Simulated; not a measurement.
Method: DFT PBE, scalar-relativistic, plane waves, PAW. All cells share a 420 eV cutoff and Γ-centred k meshes spaced at most about 0.3 Å⁻¹ (about 0.25 or finer for metals, 2π included). No spin polarisation.

Each guess is relaxed in cell and atoms at zero pressure, on a coarse mesh first where it starts far from rest and then on a converged one. The steps can't lower the symmetry of the start, but it can rise. Energies are static (0 K, no zero-point motion).

Two unrelaxed guesses for Al2OsN3:

A. (collinear spin from parallel moments)

```xyz
6
Lattice="4.9642 0.0000 0.0000 -2.4821 4.2992 0.0000 0.0000 0.0000 3.5596" Properties=species:S:1:pos:R:3 pbc="T T T"
Al    2.4821    1.4330    0.0000
Al    0.0000    2.8661    0.0000
Os    0.0000    0.0000    0.0000
N    -1.2411    2.1496    1.7798
N     2.4821    0.0000    1.7798
N     1.2411    2.1496    1.7798
```

B. (collinear spin from parallel moments)

```xyz
6
Lattice="2.2202 1.2818 3.9443 -2.2202 1.2818 3.9443 0.0000 -2.5637 3.9443" Properties=species:S:1:pos:R:3 pbc="T T T"
Al    0.0000    0.0000   10.3961
Al    0.0000    0.0000    1.4367
Os    0.0000    0.0000    5.9164
N     1.1101   -0.6409    3.9443
N     0.0000    1.2818    3.9443
N    -1.1101   -0.6409    3.9443
```

**Question.** Where do they end, and which end is lower?

**Answer.** B ends lower, by 0.33 eV/atom. A: P6/mmm at 12.7 Å³/atom → P6/mmm at 10.1 Å³/atom; B: R-3m at 11.2 Å³/atom → R-3m at 11.3 Å³/atom. Counting N atoms around Al and Os (those within 1.25 times the shortest such distance or 1.15 times the sum of covalent radii, 1.27 where that leaves under three; the shortest distance is added where it exceeds 1.18 times the sum of covalent radii), the end of A has Al 6, Os 12 from 2.9 Å and the end of B has Al 3, Os 6. End of A. Conventional cell: a = 5.149 Å, c = 2.644 Å. Al has 6 N at 1.99 Å, 2 Al at 2.64 Å, 3 Al at 2.97 Å and 3 Os at 2.97 Å; around Os lie 2 Os at 2.64 Å, 12 N at 2.89 Å and 6 Al at 2.97 Å; N is surrounded by 4 Al at 1.99 Å, 6 N at 2.57–2.64 Å and 4 Os at 2.89 Å. End of B. Conventional cell: a = 5.566 Å, c = 7.572 Å. Al has 3 N at 2.02 Å and 1 Os at 2.48 Å; around Os lie 6 N at 2.04 Å and 2 Al at 2.48 Å; N is surrounded by 2 Al at 2.02 Å and 2 Os at 2.04 Å.

Ends held by symmetry can be saddle points. Even the lowest of the cells shown lies +0.33 eV/atom against the elements. Spin–orbit coupling, which can matter for Os, is left out. Some structure types and database cells were kept out of the candidates from the start, so a known form may be missing.
